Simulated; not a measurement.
The calculation used DFT PBE, scalar-relativistic, plane waves, PAW. Settings: cutoff 420 eV, Γ-centred meshes spaced at most about 0.3 Å⁻¹, and about 0.25 Å⁻¹ or finer for metals (2π included), Gaussian smearing. No spin polarisation.

All energies are static (0 K, no zero-point motion).

Two relaxed structures of AlInAsP3:

A.

```
CELL_PARAMETERS angstrom
5.19418 0.00000 0.00000
-2.59709 4.49829 0.00000
0.00000 0.00000 5.19623
ATOMIC_POSITIONS crystal
Al 0.00000 0.00000 0.00000
In 0.66667 0.33333 0.00000
P 0.28144 0.14072 0.50000
P 0.85928 0.14072 0.50000
P 0.85928 0.71856 0.50000
As 0.33333 0.66667 0.00000
```

B.

```
CELL_PARAMETERS angstrom
3.82782 0.00000 0.00000
0.00000 3.82782 0.00000
0.00000 0.00000 9.61656
ATOMIC_POSITIONS crystal
Al 0.50000 0.50000 0.00000
In 0.00000 0.00000 0.00000
P 0.00000 0.00000 0.72523
P 0.00000 0.00000 0.27477
P 0.00000 0.00000 0.50000
As 0.50000 0.50000 0.50000
```

**Question.** Which form is favoured at zero pressure, and by what margin per atom?

**Answer.** A is lower, by 0.48 eV/atom. A has space group P-6m2 (No. 187), 20.2 Å³/atom and no gap on its mesh; B has space group P4/mmm (No. 123), 23.5 Å³/atom and no gap. The shortest distance is 2.19 Å (P–P) in A and 2.17 Å (P–P) in B. A and B both hold P–P units of three or more atoms. The denser one is the lower, and pressure would at first widen the difference. Even the lower one lies +0.34 eV/atom against the reference forms of the elements (uncorrected), so neither is stable at this level. In A, Al is surrounded by 6 P at 2.89 Å, 3 As at 3.00 Å and 3 In at 3.00 Å; In is surrounded by 3 As at 3.00 Å, 3 Al at 3.00 Å and 6 P at 3.12 Å; P has 2 P at 2.19 Å, 2 Al at 2.89 Å, 2 P at 3.00 Å and 2 In at 3.12 Å; As has 3 In at 3.00 Å and 3 Al at 3.00 Å. In B, Al is surrounded by 4 In at 2.71 Å; around In lie 2 P at 2.64 Å and 4 Al at 2.71 Å; around P on a site of symmetry 4mm lie 1 P at 2.17 Å and 1 In at 2.64 Å; As is surrounded by 4 P at 2.71 Å; 1 more site not described. Both come from invented guesses. The lowest form computed isn't among them: it has space group P4mm (No. 99), 19.9 Å³/atom and lies 153 meV/atom below the best shown.

Cells relaxed within their symmetry can be saddle points. Some structure types and database cells were kept out of the candidates from the start, so a known form may be missing.
